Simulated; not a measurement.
Computed with DFT PBE, scalar-relativistic, plane waves, PAW. All cells share a 420 eV cutoff and Γ-centred k meshes spaced at most about 0.3 Å⁻¹ (about 0.25 or finer for metals, 2π included). No spin polarisation.

Each guess is relaxed in cell and atoms at zero pressure, on a coarse mesh first where it starts far from rest and then on a converged one. The steps can't lower the symmetry of the start, but it can rise. Energies are static (0 K, no zero-point motion).

Two unrelaxed guesses for Al2GaP3:

A.

```
CELL_PARAMETERS angstrom
3.22481 0.00000 0.00000
0.00000 3.22481 0.00000
0.00000 0.00000 9.88414
ATOMIC_POSITIONS crystal
Al 0.00000 0.00000 0.33928
Al 0.00000 0.00000 0.66072
Ga 0.00000 0.00000 0.00000
P 0.50000 0.50000 0.18173
P 0.50000 0.50000 0.50000
P 0.50000 0.50000 0.81827
```

B.

```
CELL_PARAMETERS angstrom
3.72776 0.00000 0.00000
-1.86388 3.22834 0.00000
0.00000 0.00000 9.13112
ATOMIC_POSITIONS crystal
Al 0.00000 0.00000 0.00000
Al 0.33333 0.66667 0.66667
Ga 0.66667 0.33333 0.33333
P 0.00000 0.00000 0.75000
P 0.33333 0.66667 0.41667
P 0.66667 0.33333 0.08333
```

Question: Where do they end, and which end is lower?

Answer: B ends lower, by 0.66 eV/atom. A: P4/mmm at 17.1 Å³/atom → P4/mmm at 16.6 Å³/atom; B: P3m1 at 18.3 Å³/atom → P3m1 at 20.9 Å³/atom. Counting P atoms around Al and Ga (those within 1.25 times the shortest such distance or 1.15 times the sum of covalent radii, 1.27 where that leaves under three; the shortest distance is added where it exceeds 1.18 times the sum of covalent radii), the end of A has Al 8, Ga 8 from 3.1 Å and the end of B has Al 4, Ga 4. End of A. Conventional cell: a = 3.333 Å, c = 8.988 Å. Al is surrounded by 4 P at 2.57 Å, 4 P at 2.79 Å, 1 Al at 2.99 Å, 1 Ga at 3.00 Å and 4 Al at 3.33 Å; around Ga lie 2 Al at 3.00 Å, 8 P at 3.08 Å and 4 Ga at 3.33 Å; P on a site of symmetry 4mm is surrounded by 1 P at 2.52 Å, 4 Al at 2.57 Å and 4 Ga at 3.08 Å; 1 more site not described. End of B. Conventional cell: a = 3.895 Å, c = 9.538 Å. Around Al on its first site lie 4 P at 2.38–2.39 Å; around Ga lie 4 P at 2.39 Å; around P on its first site lie 3 Al at 2.38 Å and 1 Ga at 2.39 Å; 3 more sites not described.

Ends held by symmetry can be saddle points.
